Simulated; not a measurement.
Ti2Si3 and Hf2Si3 in the La2O3 (A sesquioxide) type

Theory: DFT PBE, scalar-relativistic, plane waves, PAW. Settings: cutoff 420 eV, Γ-centred meshes spaced at most about 0.3 Å⁻¹, and about 0.25 Å⁻¹ or finer for metals (2π included), Gaussian smearing. No spin polarisation.

Energies over the elements count from the elements' standard structures at the same level, with no fitted energy shifts.

Ti2Si3 in the La2O3 (A sesquioxide) type (P-3m1 (No. 164); invented) has a = 3.618 Å, c = 7.188 Å, 16.30 Å³/atom, shortest distance 2.38 Å (Si–Si), formation energy -0.46 eV/atom, no gap on its mesh:

```yaml
crystal:
  lattice:
    - [3.61796, 0.00000, 0.00000]
    - [-1.80898, 3.13324, 0.00000]
    - [0.00000, 0.00000, 7.18753]
  atoms:
    - { symbol: Ti, position: [0.33333, 0.66667, 0.19507] }
    - { symbol: Ti, position: [0.66667, 0.33333, 0.80493] }
    - { symbol: Si, position: [0.00000, 0.00000, 0.00000] }
    - { symbol: Si, position: [0.33333, 0.66667, 0.57950] }
    - { symbol: Si, position: [0.66667, 0.33333, 0.42050] }
```

Question: The element Hf takes the place of Ti, and the cell is relaxed in the same type. What changes?

Answer: Hf2Si3 (invented) has a = 3.731 Å, c = 7.613 Å, 18.36 Å³/atom, shortest distance 2.42 Å (Si–Si), formation energy -0.52 eV/atom, no gap on its mesh. The volume per atom changes by +12.6 % and the formation energy by -0.06 eV/atom (from unrounded values). The covalent radius goes from 1.60 Å (Ti) to 1.75 Å (Hf), a change of +0.15 Å, and the nearest contact of that site goes from 2.52 Å (Ti–Si) to 2.62 Å (Hf–Si); the electronegativity goes from 1.54 to 1.30.

```yaml
crystal:
  lattice:
    - [3.73095, 0.00000, 0.00000]
    - [-1.86547, 3.23109, 0.00000]
    - [0.00000, 0.00000, 7.61325]
  atoms:
    - { symbol: Hf, position: [0.33333, 0.66667, 0.80418] }
    - { symbol: Hf, position: [0.66667, 0.33333, 0.19582] }
    - { symbol: Si, position: [0.00000, 0.00000, 0.00000] }
    - { symbol: Si, position: [0.33333, 0.66667, 0.42809] }
    - { symbol: Si, position: [0.66667, 0.33333, 0.57191] }
```

Spin–orbit coupling, which can matter for Hf, is left out. A negative formation energy doesn't yet make a cell stable against other compositions.

Despite the sesquioxide label, neither compound is a simple ionic analogue of La2O3. Two of the three Si atoms form a buckled honeycomb layer with contacts close to a normal Si–Si single bond, while the third has only metal neighbours. Counted as tetravalent, the metals supply more electrons than this partly bonded Si sublattice needs in a Zintl picture, so the missing gap is plausible, with the surplus probably in metal d and Si p states.

Replacing Ti with Hf expands the cell mainly along c. The covalent Si layer resists in-plane stretching and takes up part of it by flattening, so its bonds lengthen only from 2.38 to 2.42 Å, while the metal–Si contacts grow more. The slightly more negative formation energy of the Hf compound fits its lower electronegativity and the greater reach of 5d orbitals, which favour charge transfer and metal–Si overlap. A single substitution cannot separate these electronic effects from that of the better or worse size match to the Si framework.
